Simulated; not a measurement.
# Relaxation: ThSb

Run with:

```bash
dft run input.yaml --threads 2 --pin off --max-ram 2560MiB --backend cpu --events-out ev --progress --plain --runs-dir out
```

The input file (plane waves):

```yaml
crystal:
  lattice:
    - [0.0, 3.211535, 3.211535]
    - [3.211535, 0.0, 3.211535]
    - [3.211535, 3.211535, 0.0]
  atoms:
    - { symbol: Sb, position: [0.0, 0.0, 0.0] }
    - { symbol: Th, position: [0.5, 0.5, 0.5] }
  symmetry: { tolerance: 0.0003 }
kpoints:
  mp_grid: { grid: [9, 9, 9], shift: [0, 0, 0] }
magnetization:
  spin_polarized: false
scf:
  occupations: { method: fermi_dirac, width: 0.0876 }
  lower_state_search: "off"
hamiltonian:
  pseudopotentials: { kind: paw }
  xc: r2scan
basis:
  ecutwfc: 500
  fft_grid_basis: typed
relax:
  max_steps: 80
  cell: { p_target: 0.0 }
  f_tol: 0.03
output:
  forces: true
  stress: true
  eigenvalues: true
  bader: true
  populations: true
  elf: true
  write_potential: true
  volumetric_format: npy
  dos:
    e_range: [-12, 8]
    de: 0.05
    projected: { site_lists: { Sb: [Sb], Th: [Th] } }
  write_density: true
checkpoint:
  read: saved_state
```

Origin of the cell: a known structure type with other elements, at an estimated volume, so it need not be a known compound.

The saved state is a converged single point of the same cell.

Steps («new basis» is an SCF on plane waves selected anew at the same cell):

| step | ΔF (meV/atom) | max force component (eV/Å) | P (GPa) | volume (Å³) | SCF iterations | step was |
| --- | --- | --- | --- | --- | --- | --- |
| 1 | 0.0 | 0.000 | -1.74 | 66.25 | 5 | accepted |
| 2 | 3.7 | 0.000 | 2.70 | 62.87 | 7 | rejected |
| 3 | -4.1 | 0.000 | -0.09 | 64.88 | 10 | accepted |
| 4 | -4.1 | 0.000 | 0.00 | 64.81 | 4 | accepted |
| 5 | -4.0 | 0.000 | 0.00 | 64.81 | 6 | new basis |

Step 1, with forces in eV/Å:

```xyz
2
Lattice="0.000 3.212 3.212 3.212 0.000 3.212 3.212 3.212 0.000" Properties=species:S:1:pos:R:3:forces:R:3 pbc="T T T" step=1
Sb    0.000    0.000    0.000    0.000    0.000    0.000
Th    3.212    3.212    3.212    0.000    0.000    0.000
```

Step 5, with forces in eV/Å:

```xyz
2
Lattice="0.000 3.188 3.188 3.188 0.000 3.188 3.188 3.188 0.000" Properties=species:S:1:pos:R:3:forces:R:3 pbc="T T T" step=5
Sb    0.000    0.000    0.000    0.000    0.000    0.000
Th    3.188    3.188    3.188    0.000    0.000    0.000
```

* Free energy lowered by: 4.0 meV/atom
* Volume change: -2.17 %
* Final pressure: 0.00 GPa
* Relaxation steps listed: 5
* Gap on the mesh: none (metal)

Caveats: no moments, though an odd count or open d shells may carry them; no spin-orbit coupling, though heavy elements are present; the relaxation held the start's symmetry, so the end may be a saddle point.

Time: 48 s on 2 threads of Arm Neoverse N1 (shared host), peak memory 0.62 GiB, from a saved density.
